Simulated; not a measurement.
Two free-standing sheets computed with a PAW code: ZnF₂ (1T monolayer, relaxed with r2SCAN, a = 3.117 Å); ZrO₂ (1T monolayer, relaxed with r2SCAN, a = 3.266 Å). Levels count from the vacuum; they are Kohn-Sham or hybrid levels of free sheets, without interface dipoles, strain from stacking or quasiparticle shifts. The cells were built from prototypes, so some may not be known phases; spin polarisation is off.

| level | ZnF₂ valence top (eV) | ZnF₂ conduction bottom (eV) | ZrO₂ valence top (eV) | ZrO₂ conduction bottom (eV) |
| --- | --- | --- | --- | --- |
| PBE | -8.87 | -4.21 | -7.79 | -3.32 |
| r2SCAN | -9.32 | -3.91 | -8.17 | -3.19 |
| HSE06 | -10.71 | -3.54 | -8.92 | -2.79 |
| PBE0 | -11.12 | -3.19 | -9.32 | -2.42 |

(1) Work out the band offsets of the pair with HSE06.

(2) Which type of alignment is that, and where do carriers collect?

(3) What is the lattice mismatch?

(4) Do the edges of ZnF₂ straddle the water redox levels at pH 0, −4.44 and −5.67 eV?

Answers

(1) Valence offset: -8.92 − (-10.71) = 1.79 eV, with ZrO₂ on top. Conduction offset: |-3.54 − (-2.79)| = 0.75 eV, with ZnF₂ lower.

(2) Type II: holes collect in ZrO₂ and electrons in ZnF₂, across an interlayer gap of -3.54 − (-8.92) = 5.38 eV. All levels in the table give this type.

(3) (3.266 − 3.117)/3.117 = +4.8 %, so a stack forms a moiré pattern or strains both layers.

(4) The conduction bottom, -3.54 eV, lies 0.90 eV above H⁺/H₂, and the valence top, -10.71 eV, 5.04 eV below O₂/H₂O: yes, before overpotentials and solvation.

Where an edge lies off the special points, it is a point of the mesh or the k point where a search put PBE's edge or least direct gap, reused for the other functionals, whose own edges may lie a little apart; PBE's own value is read along its path and can be a few hundredths of an eV high.

The meshes of the hybrids are coarse, so their gaps aren't converged to the digits shown.

Wall time of the runs with 3 atoms in the input, where recorded: PBE band structure, 3.4 s on 2 threads; r2SCAN relaxation, 6.6 s on one NVIDIA H100 GPU, with 2 threads; r2SCAN single point, 7.5 s on 2 threads; PBE relaxation, 15 s on one NVIDIA H100 GPU, with 2 threads; PBE0 single point, 19 s on one NVIDIA H100 GPU, with 2 threads; HSE06 single point, 21 s on one NVIDIA H100 GPU, with 2 threads. They ran on 2 threads of AMD EPYC 7R13 (Zen 3), plus one NVIDIA H100 GPU for 4 of the runs. The times give a sense of scale, and aren't a controlled comparison. The hosts were shared with other jobs. The program was a development build.
